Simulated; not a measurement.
# BPt (I4/mmm): reference runs

How does BPt come out in PBE? The cell is run as given.

All numbers are computed with an electronic-structure code; they aren't measurements. Logs are shortened: lines on timing, memory, paths and dates and some standing lists are left out, and cuts for length are marked.

## 1. The cell of the first run

Symmetry: I4/mmm, No. 139, tetragonal system. Conventional cell: a = 3.223 Å, b = 3.223 Å, c = 4.503 Å, α = 90.00°, β = 90.00°, γ = 90.00°. B (site symmetry 4/mmm) is surrounded by 6 Pt at 2.25 to 2.28 Å. Pt (site symmetry 4/mmm) is surrounded by 6 B at 2.25 to 2.28 Å.

The cell was built by a generator and needn't be a form met in nature.

## 2. Single point, PBE (as made, not relaxed: species swapped into the CoO type (I4/mmm, No. 139))

Contents of input.yaml:

```yaml
crystal:
  lattice:
    - [-1.61131955, 1.61131955, 2.25162652]
    - [1.61131955, -1.61131955, 2.25162652]
    - [1.61131955, 1.61131955, -2.25162652]
  atoms:
    - { symbol: B, position: [0.5, 0.5, 0.0] }
    - { symbol: Pt, position: [0.0, 0.0, 0.0] }
hamiltonian:
  xc: pbe
  pseudopotentials: { kind: paw }
kpoints:
  mp_grid: { grid: [12, 12, 12] }
scf:
  occupations: { method: fermi_dirac, width: 0.05 }
output:
  forces: true
  stress: true
  eigenvalues: true
```

Potentials or basis: built-in PAW.

On the command line:

```sh
$ dft run input.yaml --threads 2 --pin off --max-ram 5632MiB --backend cpu --events-out ev --progress --plain --runs-dir out
```

The log of the run:

```text
Warning: RAYON_NUM_THREADS=2 ignored (pool sized by the plan → 2); use --threads N
Engine: dft, x86_64-unknown-linux-gnu
Pseudopotentials: kind: paw
Pseudopotential: B, paw, valence charge 3, recommended cutoff 420 eV (normal), B.paw
Pseudopotential: Pt, paw, valence charge 18, recommended cutoff 420 eV (normal), Pt.paw
Functional definition: PBE
  parameter kappa = 0.804
  parameter beta = 0.06672455060314922
  exchange = pbe_x(kappa = kappa, mu = beta*pi^2/3)
  correlation = pbe_c(beta = beta)
Crystal: 2 atoms, lattice volume = 23.384 Å³
Basis set: ecut = 420 eV, 459 PW (Γ), exchange–correlation on 48×48×48 points (8 copies of the dense FFT grid, shifted against one another)
Bands: 15, of which v1, the nominal top of the filled ones, is band 11 counted from 1 (10 counted from 0)
Symmetry: 16 space group operations
Space group: I4/mmm (ITA 139), of the structure as read, at distance tolerance 2.9e-5 Å
k-points: 163 of 1728
Non-local potential: B, projectors of the file, l = 0: 2, l = 1: 2, l = 2: 1
Non-local potential: Pt, projectors of the file, l = 0: 3, l = 1: 2, l = 2: 2, l = 3: 1
PAW form: soft (Blöchl's): semilocal exchange-correlation on the pseudo side does not see the compensation charge
PAW one-centre angular grid: B, 110 points (default); XC on 64 Gauss nodes
PAW one-centre angular grid: Pt, 590 points (default); XC on 64 Gauss nodes
Initial density: superposition of atomic densities (neutral atoms: chi_scale 0, normalization atom), corrected by the library's trained network
Initial wavefunctions: pseudopotential atomic-orbital guess
Functional: x = pbe(κ = 0.804, μ = 0.2195149727645171), c = pbe(β = 0.06672455060314922)
SCF iter   1: F=—  HF=-12678.330994 eV  |F-HF|=—  |Δ(HF+E_count)|=         —  Δρ=4.17e-3  dr2=1.63e-3  ethr=1.77e-3  ⟨swp⟩=5.1  Hψ=11379  notcnv=0
preconditioner: auto → none  [metal: Δε(μ)=0.019 eV  Ē_g=11.330 eV  σ=0.050 eV  W_gap=0.10  n_scr=8 (ndim 8)  ℏωp=27.7 eV  f_vac=0.000  D(μ)=0.97/eV (n_scr^D=8)  sad-step TF]
SCF iter   2: F=—  HF=-12678.331827 eV  |F-HF|=—  |Δ(HF+E_count)|=   8.34e-4  Δρ=2.13e-3  dr2=4.25e-4  ethr=7.75e-6  ⟨swp⟩=2.1  Hψ=4797  notcnv=0
SCF iter   3: F=—  HF=-12678.331811 eV  |F-HF|=—  |Δ(HF+E_count)|=   1.62e-5  Δρ=1.88e-4  dr2=5.46e-6  ethr=2.02e-6  ⟨swp⟩=2.6  Hψ=3502  notcnv=0
SCF iter   4: F=—  HF=-12678.331811 eV  |F-HF|=—  |Δ(HF+E_count)|=   6.16e-8  Δρ=3.33e-5  dr2=6.93e-8  ethr=2.60e-8  ⟨swp⟩=2.4  Hψ=3780  notcnv=0
iter 5 did not close the SCF: its close was put off for the readings that it lacked (scf_convergence_deferred on its scf_iter line)
SCF iter   5: F=-12678.331811 eV  HF=-12678.331811 eV  |F-HF|=3.34e-9  |Δ(HF+E_count)|=   4.74e-8  Δρ=6.16e-6  dr2=4.51e-9  ethr=3.30e-10  ⟨swp⟩=1.5  Hψ=2952  notcnv=0
SCF iter   6: F=-12678.331811 eV  HF=-12678.331811 eV  |F-HF|=4.37e-11  |Δ(HF+E_count)|=   1.19e-9  Δρ=9.47e-7  dr2=9.06e-11  ethr=2.15e-11  ⟨swp⟩=1.8  Hψ=7640  notcnv=0
SCF 1 converged in 6 iterations: F = -12678.331811 eV  dr2 = 9.06e-11
SCF converged after 6 iterations
Free energy (F): -12678.331811 eV
Harris-Foulkes:  -12678.331811 eV  (|F-HF|=4.37e-11)
Internal energy: -12678.324236 eV  (E = F + TS)
E sigma→0 (E₀):  -12678.328024 eV
Entropy (-TS):   -0.007575 eV (-3.788 meV/atom)
Fermi energy:    18.503221 eV
--- Per-component energies (eV) ---
  E_band       = -191.575402
  E_kinetic    = 683.106683
  E_local      = -1823.112380  (includes V_loc(G=0)·N_el)
  E_nonlocal   = 211.329221
  E_hartree    = 684.508564
  E_xc         = -293.290774
  E_vxc        = -340.226906  (∫ρ·V_xc dr)
  E_paw        = -9532.665689  (= ΣΔE_a)
  E_vpaw       = -291.688991  (= ΣTr[D̂ρ^β])
  E_aug_tail   = 0.000196  (compensation charges beyond the density's cutoff)
  E_ewald      = -2608.200056
  E_smearing   = -0.007575  (= −TS)
  E_closure    = -0.000000  (closes the sum)
  Σ components = -12678.331811   (vs F -12678.331811, Δ=0.00e0)
--- Forces (eV/Å), atoms counted from 1 ---
  atom   1  B     -0.00000000     0.00000000     0.00000000
  atom   2  Pt     0.00000000     0.00000000     0.00000000
  max |Σ_I F_I| component: 6.90e-31 eV/Å
--- Stress (GPa, compression-positive) ---
       -1.616888      -0.000000       0.000000
       -0.000000      -1.616888      -0.000000
        0.000000       0.000000       0.859182
  P = ⅓ Tr σ = -0.7915 GPa (-7.915 kbar)
--- Band table (eV; the first three rows and the last of 163) ---
  k-point 0: bands = ["-80.5443", "-34.7591", "-34.7395", "-34.7395", "5.9312", "14.2436", "14.2436", "14.3493", "14.8707", "14.9100", "20.6488", "20.6650", "20.6650", "29.6429", "30.2952"]
  k-point 1: bands = ["-80.5440", "-34.7616", "-34.7454", "-34.7418", "6.1507", "14.1215", "14.2952", "14.3692", "14.3928", "14.9537", "20.7120", "20.7351", "21.2150", "29.9506", "30.4976"]
  k-point 2: bands = ["-80.5432", "-34.7684", "-34.7614", "-34.7480", "6.7778", "13.3581", "13.8042", "14.4754", "14.5522", "15.1025", "20.7678", "20.8045", "22.3210", "30.5856", "31.0018"]
  k-point 162: bands = ["-80.5395", "-34.8481", "-34.7776", "-34.7776", "8.8660", "12.7139", "14.1154", "15.7980", "16.6969", "16.6969", "18.0971", "18.0971", "19.9636", "25.1121", "32.3028"]
```

Run time: 2.2 s. Hardware: 2 threads of AMD EPYC 7R43 (Zen 3), shared host; peak memory 0.38 GiB.

Results:

```yaml
Free_energy: -12678.3318 eV
Pressure: -0.8 GPa
Band_gap_on_the_k_mesh: none (metal or under the smearing width)
```

Spin-orbit coupling is left out, which matters for the levels of Pt.
